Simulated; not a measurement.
The calculation used DFT PBE, scalar-relativistic, plane waves, PAW. The screen uses 420 eV, coarse Γ-centred meshes (up to 0.6 Å⁻¹ on the start cell), Gaussian smearing of 0.2 eV, tolerances of 0.08 eV/Å and 0.8 GPa and 16 steps at most, with the symmetry of each start kept. No spin polarisation. Energies are free energies per atom, good to about 0.1 eV/atom between metallic cells, end volumes are rough, and groups of ends are read at 0.1 Å.

Two unrelaxed guesses for Sn2GeTe4:

A.

```cif
data_structure
_symmetry_space_group_name_H-M 'I-42m'
_symmetry_Int_Tables_number 121
_cell_length_a 5.9500
_cell_length_b 5.9500
_cell_length_c 11.5000
_cell_angle_alpha 90.000
_cell_angle_beta 90.000
_cell_angle_gamma 90.000
_cell_volume 407.13
loop_
_atom_site_label
_atom_site_type_symbol
_atom_site_symmetry_multiplicity
_atom_site_Wyckoff_symbol
_atom_site_fract_x
_atom_site_fract_y
_atom_site_fract_z
_atom_site_occupancy
Sn1 Sn 4 d 0.50000 0.00000 0.25000 1
Ge1 Ge 2 a 0.00000 0.00000 0.00000 1
Te1 Te 8 i 0.24000 0.24000 0.36500 1
```

B.

```cif
data_structure
_symmetry_space_group_name_H-M 'R-3m:H'
_symmetry_Int_Tables_number 166
_cell_length_a 6.2030
_cell_length_b 6.2030
_cell_length_c 18.9670
_cell_angle_alpha 90.000
_cell_angle_beta 90.000
_cell_angle_gamma 120.000
_cell_volume 632.02
loop_
_atom_site_label
_atom_site_type_symbol
_atom_site_symmetry_multiplicity
_atom_site_Wyckoff_symbol
_atom_site_fract_x
_atom_site_fract_y
_atom_site_fract_z
_atom_site_occupancy
Sn1 Sn 6 c 0.33333 0.66667 0.85021 1
Ge1 Ge 3 a 0.00000 0.00000 0.00000 1
Te1 Te 9 e 0.50000 0.00000 0.00000 1
Te2 Te 3 b 0.66667 0.33333 0.83333 1
```

Problem. Compare their energies before and after the relaxation.

Solution. As given, B is lower by 0.73 eV/atom. Relaxed, A is lower by 0.26 eV/atom, so the order turns round. A goes from I-42m at 29.1 Å³/atom to I-42m at 37.7 Å³/atom and gains 1.06 eV/atom. B goes from R-3m at 30.1 Å³/atom to R-3m at 29.1 Å³/atom and gains 0.07 eV/atom. The closest pair in A goes from Sn–Te at 2.49 Å to Ge–Te at 2.92 Å. The closest pair in B goes from Ge–Te and Te–Te at 3.10 Å to Sn–Ge at 2.96 Å. At the end: counting Ge or Te atoms around Sn (for each partner element, those within 1.25 times its shortest distance or 1.15 times the sum of covalent radii, where it is the nearest in units of that sum or under 1.3), A has Sn 4 and B has Sn 7. The lowest end among all the guesses of this search lies 0.17 eV/atom under the better of the two.

These runs have no spin–orbit coupling, which can matter for Te.

Timing: of two of the runs behind this (PBE cell relaxation; inputs of 7 atoms), the shorter took 43 s of wall time and the longer 2.6 min, on one thread of Intel Xeon at 2.7 GHz. Launch command: `dft run input.yaml --threads 1 --pin off --max-ram 2560MiB --backend cpu --events-out ev --progress --plain --runs-dir out`. The hosts were shared, and the program was a development build.
